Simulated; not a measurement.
CdSiN2, ordered on the wurtzite lattice (P3m1) with 4 atoms a cell, relaxed with r2SCAN in a PAW code. Space group P3m1 (No. 156), trigonal; a = 3.117 Å, c = 5.745 Å in the conventional setting, 12.09 Å³ an atom. Around Cd lie 4 N at 2.15–2.29 Å; around Si lie 4 N at 1.62–1.91 Å; around N lie 3 Si at 1.91 Å and 1 Cd at 2.29 Å; around N lie 1 Si at 1.62 Å and 3 Cd at 2.15 Å.

The axes x, y and z are those of this cell:
```xyz
4
Lattice="3.1173 0.0000 0.0000 -1.5587 2.6997 0.0000 0.0000 0.0000 5.7446" Properties=species:S:1:pos:R:3 pbc="T T T"
Cd    0.0000    1.7998    0.0616
Si    1.5587    0.8999    3.0079
N     0.0000    1.7998    2.3549
N     1.5587    0.8999    4.6286
```

Unstrained: The HSE06 gap is direct at Γ: 0.640 eV. Meshes: HSE06 6×6×4. Strains are changes of length per length, and xy shears are angles. After each strain the atoms were relaxed again with r2SCAN within the symmetry that the strain leaves, so tilts or polar shifts that break it weren't tested; points keep the names that they have in the unstrained zone. Simulation only: spin-unpolarised, and no claim that this is the phase found in nature.

**Question.** Estimate what xy shear, engineering strain (angle) +1.5 % does to the gap.

**Answer.** HSE06: the gap goes from 0.640 to 0.612 eV (-0.028 eV).

**Question.** Apply uniaxial -1.5 % along x, other directions held. How far does the gap move, against the unstrained cell?

**Answer.** HSE06: the gap goes from 0.640 to 0.620 eV (-0.020 eV).

**Question.** Estimate what epitaxial +5.0 % in the xy plane, free normal strain -2.12 % does to the gap.

**Answer.** HSE06: the gap goes from 0.640 to 0.501 eV (-0.139 eV).

**Question.** Estimate what uniaxial +1.5 % along z, other directions held does to the gap.

**Answer.** HSE06: the gap goes from 0.640 to 0.472 eV (-0.168 eV).

Spin-orbit coupling is left out.

The meshes of the hybrids are coarse, so their gaps aren't converged to the digits shown.

Run times: 5 timed runs behind this (HSE06 single point; inputs of 4 atoms) needed 43 to 73 s of wall time each (median 52 s), on 2 threads (processor not recorded). Launch command: `dft run input.yaml --threads 2 --pin off --max-ram 2211MiB --backend cpu --events-out ev --progress --plain --runs-dir out`. The program was a development build.
